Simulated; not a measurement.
# BaFBr: the band gap up the ladder of functionals

One table from this session's results is given with a row withheld; the runs are named, their logs left out.

Code: an electronic-structure code. PAW datasets, plane waves. Note: simulated data, non-magnetic, for a generated structure that need not be the stable one.

### The system as given

The cell was relaxed beforehand with r2SCAN.

In-plane lattice: a = 4.224 Å, b = 4.224 Å, γ = 120.0°; thickness between the outer nuclei 3.13 Å. Near Ba stand 3 F at 2.67 Å and 3 Br at 3.18 Å; near F stand 3 Ba at 2.67 Å and 1 Br at 3.13 Å; near Br stand 1 F at 3.13 Å and 3 Ba at 3.18 Å.

The structure in full:

```xyz
3
Lattice="4.2245 0.0000 0.0000 -2.1122 3.6585 0.0000 0.0000 0.0000 31.2375" Properties=species:S:1:pos:R:3 pbc="T T F"
Ba    0.0000    2.4390    9.3218
F     2.1122    1.2195   10.4044
Br    2.1122    1.2195    7.2737
```
Two periodic directions, a and b.

The first run:

input.yaml reads:

```yaml
crystal:
  lattice:
    - [4.2244678431, 0.0, 0.0]
    - [-2.1122339216, 3.6584964695, 0.0]
    - [0.0, 0.0, 31.2375100792]
  atoms:
    - { symbol: Ba, position: [0.3333333333, 0.6666666667, 0.2984177878] }
    - { symbol: F, position: [0.6666666667, 0.3333333333, 0.3330750907] }
    - { symbol: Br, position: [0.6666666667, 0.3333333333, 0.2328525809] }
  periodic: [true, true, false]
kpoints:
  mp_grid: { grid: [12, 12, 1] }
  band_path:
    path:
      - [0, 0, 0]
      - [0.5, 0, 0]
      - [0.3333333333333, 0.3333333333333, 0]
      - [0, 0, 0]
    npoints: 10
hamiltonian:
  xc: pbe
scf:
  occupations: { method: fermi_dirac, width: 0.02 }
  n_extra_bands: 4
output:
  forces: true
  stress: true
  eigenvalues: true
```

On the command line:

```
$ dft run input.yaml --threads 4 --pin off --max-ram 5529MiB --backend cpu --events-out ev --progress --plain --runs-dir out
```

Steps of the session up to this table: Band structure with PBE; r2SCAN; Single point with HSE06; Single point with PBE+SOC; Single point with PBE0; Single point with LDA; HSE06+SOC; Single point with LC-ωPBE; Hartree-Fock.

One table of the session follows, with a row left open; its other results are not shown here.

```
       level  gap (eV)
         PBE      3.90
      r2SCAN      4.38
       HSE06      4.93
     PBE+SOC      3.75
        PBE0      5.64
         LDA      3.68
   HSE06+SOC      4.77
     LC-ωPBE      9.14
Hartree-Fock         ?
```

Estimate the missing values for Hartree-Fock.

The run gave: gap (eV): 9.02. In the column «gap (eV)» it lies between PBE0 (5.64) and LC-ωPBE (9.14).

Meshes: PBE 12×12×1, r2SCAN 12×12×1, HSE06 6×6×1, PBE+SOC 12×12×1, PBE0 6×6×1, LDA 12×12×1, HSE06+SOC 6×6×1, LC-ωPBE 6×6×1, Hartree-Fock 6×6×1.

PBE reaches 79 % of the HSE06 value, and r2SCAN 89 %. PBE0 lies 0.70 eV above HSE06, which differs from it by screening the long-range exchange.

To keep in mind: Warnings in the runs' records: stress scf threshold loose, stress exchange threshold loose.

Run times: 9 timed runs behind this (inputs of 3 atoms) took 5.6 s to 9.4 min of wall time each (median 2.4 min), on 4 threads of Arm Neoverse V2. Among them: LDA single point, 5.6 s; PBE band structure, 7.4 s; r2SCAN single point, 13 s; HSE06 single point, 2.4 min; PBE0 single point, 2.5 min; LC-wPBE single point, 4.3 min. This isn't a like-for-like benchmark. The hosts were shared, and the program was a development build.
